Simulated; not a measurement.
MnSi:

```xyz
2
Lattice="3.0722 0.0000 0.0000 0.0000 3.0722 0.0000 0.0000 0.0000 3.0722" Properties=species:S:1:pos:R:3 pbc="T T T"
Mn    0.0000    0.0000    0.0000
Si    1.5361    1.5361    1.5361
```

The cell was built by a generator and needn't be a form met in nature.

| Property | Result |
| --- | --- |
| Program | unnamed code |
| Task | single point |
| Functional | PBE |
| Potentials or basis | all-electron LAPW, scalar-relativistic |
| Cutoff | 207 eV (chosen from the basis error) |
| Basis error allowed | 0.001 eV/atom |
| k mesh | 9 × 9 × 9 |
| Occupations | fermi-dirac, width 0.05 eV |
| Spin | collinear spin, ferromagnetic start |
| Starting moments | [4.0, 0.0] μB |

On this cell: pressure -30.6 GPa; largest force zero by symmetry; net moment 0.98 μB per cell; site moments Mn +1.12; Si -0.10 μB; band gap on the k mesh none (metal or under the smearing width).

The same run follows on a disturbed copy (atoms moved at random, drawn with an rms of 0.05 Å):

```xyz
2
Lattice="3.0722 0.0000 0.0000 0.0000 3.0722 0.0000 0.0000 0.0000 3.0722" Properties=species:S:1:pos:R:3 pbc="T T T"
Mn   -0.0227    0.0023    0.0239
Si    1.4831    1.5132    1.5311
```

What does the disturbed cell give?

The energy (extrapolated to zero smearing) moves by +0.5 meV/atom; pressure -30.6 GPa; largest force 0.038 eV/Å; net moment 0.97 μB per cell; site moments Mn +1.11; Si -0.10 μB; band gap on the k mesh none (metal or under the smearing width).

Forces on the atoms (eV/Å):
```
Mn  -0.024 -0.020 -0.023
Si   0.024  0.020  0.023
```

Stress tensor (GPa, compression positive):
```
-30.58   0.07   0.09
  0.07 -30.56   0.07
  0.09   0.07 -30.57
```

Caveats: the moment fell far below its start of 4 μB, so a state of higher moment may lie lower in energy; the pressure on the cell as given is tens of GPa (some runs); the cell as given lies far from equilibrium (some runs).

Cost: of two timed runs behind this (PBE single point; inputs of 2 atoms), the shorter took 48 s of wall time and the longer 7.9 min, on 2 threads of Arm Neoverse V1. Launch command: `dft run input.yaml --threads 2 --pin off --max-ram 6144MiB --backend cpu --events-out ev --progress --plain --runs-dir out`. The hosts were shared, and the program was a development build.
